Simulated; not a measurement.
All numbers below come from an electronic-structure code, DFT PBE, scalar-relativistic, plane waves, PAW. All cells share a 420 eV cutoff and Γ-centred k meshes spaced at most about 0.3 Å⁻¹ (2π included). No spin polarisation.

These are static total energies at zero pressure.

Compare these two cells of La2SnO5, each relaxed at this level.

A.

```xyz
8
Lattice="-1.9778 1.9778 8.2776 1.9778 -1.9778 8.2776 1.9778 1.9778 -8.2776" Properties=species:S:1:pos:R:3 pbc="T T T"
La    0.0000    0.0000    5.8986
La    0.0000    0.0000   11.5886
Sn    0.0000    0.0000    0.1400
O     0.0000    0.0000    2.0931
O     0.0000    1.9778    7.6865
O     1.9778    0.0000    7.6865
O     1.9778    0.0000    4.5793
O     0.0000    1.9778    4.5793
```

B.

```xyz
16
Lattice="8.2282 -2.9158 0.0000 8.2282 2.9158 0.0000 0.0000 0.0000 5.6590" Properties=species:S:1:pos:R:3 pbc="T T T"
La   11.1195    1.2902    5.5799
La   11.1195   -1.2902    2.7504
La    5.3370    1.2902    5.5799
La    5.3370   -1.2902    2.7504
Sn    8.2282   -1.7347    5.6220
Sn    8.2282    1.7347    2.7925
O     9.9006   -0.8988    0.4646
O     6.5558   -0.8988    0.4646
O     8.2282   -2.2199    3.6345
O     9.9006    0.8988    3.2941
O     6.5558    0.8988    3.2941
O     8.2282    2.2199    0.8050
O     3.9409    0.0114    4.2105
O    12.5156   -0.0114    1.3810
O    12.5156    0.0114    4.2105
O     3.9409   -0.0114    1.3810
```

**Question.** Which would you expect to be lower, and how large is the difference?

**Answer.** A is lower, by 13 meV/atom. A has space group I4mm (No. 107), 16.2 Å³/atom and a gap of 0.82 eV on its mesh; B has space group Cmc2_1 (No. 36), 17.0 Å³/atom and a gap of 1.73 eV. Counting O atoms around La and Sn (those within 1.25 times the shortest such distance or 1.15 times the sum of covalent radii, 1.27 where that leaves under three; a plus sign parts nearer from farther groups), A has La 4+4, Sn 5 and B has La 6, Sn 4. The denser one is the lower, and pressure would at first widen the difference. In A, La on its first site has 4 O at 2.38 Å, 4 O at 2.67 Å and 4 Sn at 3.76 Å; Sn has 1 O at 1.95 Å, 4 O at 2.11 Å and 4 La at 3.76 Å; O on a site of symmetry 4mm is surrounded by 1 Sn at 1.95 Å; 3 more sites not described. In B, around La lie 4 O at 2.34–2.42 Å and 2 O at 2.56–2.62 Å; Sn has 4 O at 1.94–2.06 Å; O on a site of symmetry 1 is surrounded by 1 Sn at 1.94 Å and 2 La at 2.56–2.62 Å; 2 more sites not described. Both come from invented guesses. The lowest form computed isn't among them: it has space group Pbam (No. 55), 13.9 Å³/atom and lies 30 meV/atom below the best shown.

Kohn–Sham gaps at this level usually fall short of measured ones. Cells relaxed within their symmetry can be saddle points. Some structure types and database cells were kept out of the candidates from the start, so a known form may be missing.
